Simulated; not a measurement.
input.yaml

```yaml
crystal:
  lattice:
    - [3.6119528465, 0.0, 0.0]
    - [0.0, 3.6119528465, 0.0]
    - [0.0, 0.0, 3.6119528465]
  atoms:
    - { symbol: Ca, position: [0.0, 0.0, 0.0] }
hamiltonian:
  xc: rpbe
  pseudopotentials:
    kind: paw
    paw:
      Ca: "pseudopotentials/Ca.paw"
basis:
  ecutwfc: 420
  fft_grid_basis: typed
kpoints:
  mp_grid: { grid: [9, 9, 9], shift: [0, 0, 0] }
magnetization:
  spin_polarized: false
scf:
  occupations: { method: fermi_dirac, width: 0.1 }
relax:
  max_steps: 60
  f_tol: 0.01
  cell: {}
```

Output

```
Engine: dft, x86_64-unknown-linux-gnu
Pseudopotentials: kind: paw
Pseudopotential: Ca, paw, valence charge 10, recommended cutoff 420 eV (normal) 
Functional definition: RPBE
  parameter kappa = 0.804
  parameter beta = 0.06672455060314922
  exchange = rpbe_x(kappa = kappa, mu = beta*pi^2/3)
  correlation = pbe_c(beta = beta)
Crystal: 1 atoms, lattice volume = 47.122 Å³
Basis set: ecut = 420 eV, 925 PW (Γ), exchange–correlation on 50×50×50 points (8 copies of the dense FFT grid, shifted against one another)
Bands: 9, of which v1, the nominal top of the filled ones, is band 5 counted from 1 (4 counted from 0)
Symmetry: 48 space group operations
Space group: Pm-3m (ITA 221), of the structure as read, at distance tolerance 3.6e-5 Å
k-points: 35 of 729
Non-local potential: Ca, projectors of the file, l = 0: 3, l = 1: 2, l = 2: 2
PAW form: soft (Blöchl's): semilocal exchange-correlation on the pseudo side does not see the compensation charge
PAW frozen core: Ca, regenerated for the run's functional, and the local potential with it (the file was generated under x = pbe(κ = 0.804, μ = 0.2195149727645171), c = pbe(β = 0.06672455060314922))
PAW one-centre angular grid: Ca, 110 points (default); XC on 64 Gauss nodes
Initial density: superposition of atomic densities (neutral atoms: chi_scale 0, normalization atom), corrected by the library's trained network
Initial wavefunctions: pseudopotential atomic-orbital guess
Functional: x = rpbe, c = pbe(β = 0.06672455060314922)
SCF iter   1: F=—  HF=-1820.831901 eV  |F-HF|=—  |Δ(HF+E_count)|=         —  Δρ=2.92e-3  dr2=7.55e-3  ethr=1.77e-3  ⟨swp⟩=5.5  Hψ=2515  notcnv=0
SCF iter   2: F=—  HF=-1820.832315 eV  |F-HF|=—  |Δ(HF+E_count)|=   4.13e-4  Δρ=2.06e-3  dr2=4.09e-3  ethr=7.55e-5  ⟨swp⟩=1.0  Hψ=595  notcnv=0
SCF iter   3: F=—  HF=-1820.832468 eV  |F-HF|=—  |Δ(HF+E_count)|=   1.53e-4  Δρ=6.33e-4  dr2=5.03e-4  ethr=4.09e-5  ⟨swp⟩=1.1  Hψ=319  notcnv=0
SCF iter   4: F=—  HF=-1820.832378 eV  |F-HF|=—  |Δ(HF+E_count)|=   9.03e-5  Δρ=1.41e-4  dr2=2.80e-6  ethr=5.03e-6  ⟨swp⟩=2.0  Hψ=397  notcnv=0
SCF iter   5: F=—  HF=-1820.832361 eV  |F-HF|=—  |Δ(HF+E_count)|=   1.71e-5  Δρ=2.46e-5  dr2=5.01e-7  ethr=2.80e-8  ⟨swp⟩=2.6  Hψ=491  notcnv=0
SCF iter   6: F=-1820.832360 eV  HF=-1820.832360 eV  |F-HF|=6.59e-10  |Δ(HF+E_count)|=   2.44e-7  Δρ=2.40e-6  dr2=3.32e-9  ethr=1.00e-9  ⟨swp⟩=4.0  Hψ=949  notcnv=0
SCF 1 converged in 6 iterations: F = -1820.832360 eV  dr2 = 3.32e-9
relax step   1: F+E_penalty+E_count = -1820.83236037 eV  Δ(F+E_penalty+E_count) = +0.000e0 eV  max|allowed force component| = 0.000e0 eV/Å  Δτ_max = 0.0000 Å  P = -0.025 GPa  Ω = 47.122 Å³  (6 SCF iters, dr2 threshold 1.00e-7 eV, accepted)
Initial density: handed on by an earlier stage of this run
Initial wavefunctions: pseudopotential atomic-orbital guess (no wavefunctions were taken with the density)
iter 1 solved again at ethr=4.93e-8 eV; its pass at ethr=3.10e-3 eV (dr2=4.93e-6 eV) is discarded
SCF iter   1: F=—  HF=-1820.832385 eV  |F-HF|=—  |Δ(HF+E_count)|=         —  Δρ=2.41e-6  dr2=3.43e-9  ethr=4.93e-8  ⟨swp⟩=3.6  Hψ=3566  notcnv=0
SCF iter   2: F=—  HF=-1820.832360 eV  |F-HF|=—  |Δ(HF+E_count)|=   2.42e-5  Δρ=1.40e-6  dr2=4.73e-10  ethr=3.43e-11  ⟨swp⟩=2.0  Hψ=519  notcnv=0
SCF iter   3: F=—  HF=-1820.832360 eV  |F-HF|=—  |Δ(HF+E_count)|=  3.32e-10  Δρ=4.38e-7  dr2=5.62e-11  ethr=4.73e-12  ⟨swp⟩=2.0  Hψ=362  notcnv=0
SCF iter   4: F=-1820.832360 eV  HF=-1820.832360 eV  |F-HF|=6.82e-13  |Δ(HF+E_count)|=  6.64e-11  Δρ=4.15e-8  dr2=6.98e-13  ethr=1.00e-12  ⟨swp⟩=5.5  Hψ=1169  notcnv=0
SCF 2 converged in 4 iterations: F = -1820.832360 eV  dr2 = 6.98e-13
relax step   2: F+E_penalty+E_count = -1820.83236037 eV  Δ(F+E_penalty+E_count) = -9.611e-10 eV  max|allowed force component| = 0.000e0 eV/Å  Δτ_max = 0.0000 Å  P = -0.025 GPa  Ω = 47.122 Å³  stress off target by 2.48e-2 GPa  SCF on the basis re-selected at this cell (its energy is not comparable with the rows above)  (4 SCF iters)
basis re-selected at this cell: Δ(F+E_penalty+E_count) = -9.611e-10 eV, ΔP = -0.000 GPa vs the last step (what re-selecting the basis moved, of the pressure what is left beyond the Pulay correction that the steps carried, after the strain that the cell walked since its last selection, with what the two solves' SCF thresholds leave and, on support functions, any second-order correction that the steps lacked; it is no measure of the basis error at this ecutwfc). This SCF's stress stands 2.48e-2 GPa from its target on what of the cell is left free (relax.cell.stress_tol is 5.00e-2 GPa) and its largest allowed force component is 0.00e0 eV/Å (relax.f_tol is 1.00e-2 eV/Å): within both
SCF converged after 4 iterations
Free energy (F): -1820.832360 eV
Harris-Foulkes:  -1820.832360 eV  (|F-HF|=6.82e-13)
Internal energy: -1820.792353 eV  (E = F + TS)
E sigma→0 (E₀):  -1820.812356 eV
Entropy (-TS):   -0.040008 eV (-40.008 meV/atom)
Fermi energy:    4.250873 eV
--- Per-component energies (eV) ---
  E_band       = -185.574121
  E_kinetic    = 275.328304
  E_local      = -899.405146  (includes V_loc(G=0)·N_el)
  E_nonlocal   = 62.590349
  E_hartree    = 304.479077
  E_xc         = -136.240872
  E_vxc        = -169.179846  (∫ρ·V_xc dr)
  E_paw        = -861.925108  (= ΣΔE_a)
  E_vpaw       = -63.865928  (= ΣTr[D̂ρ^β])
  E_aug_tail   = -0.000007  (compensation charges beyond the density's cutoff)
  E_ewald      = -565.567708
  E_core_change = -0.051242  (= ΣΔE_core)
  E_smearing   = -0.040008  (= −TS)
  E_closure    = -0.000000  (closes the sum)
  Σ components = -1820.832360   (vs F -1820.832360, Δ=0.00e0)
--- Forces (eV/Å), atoms counted from 1 ---
  atom   1  Ca     0.00000000     0.00000000    -0.00000000
  max |Σ_I F_I| component: 3.70e-32 eV/Å
--- Stress (GPa, compression-positive) ---
       -0.024849       0.000000       0.000000
        0.000000      -0.024849       0.000000
        0.000000       0.000000      -0.024849
  P = ⅓ Tr σ = -0.0248 GPa (-0.248 kbar)
--- Relaxed structure (1 steps of the walk, 1 accepted, 1 SCFs on fresh bases) ---
  F+E_penalty+E_count = -1820.83236037 eV   max|allowed force component| = 0.000e0 eV/Å   (the final SCF, on the basis selected at the relaxed cell)
  cell:  # Å, volume = 47.1223 Å³
    - [3.6119528465, 0.0, 0.0]
    - [0.0, 3.6119528465, 0.0]
    - [0.0, 0.0, 3.6119528465]
  atoms:
    - { symbol: Ca, position: [0.0, 0.0, 0.0] }
```

Cost: the RPBE relaxation behind this took 0.66 s of wall time on 2 threads of Intel Xeon 6975P-C (Granite Rapids). The host was shared with other jobs. The program was a development build.
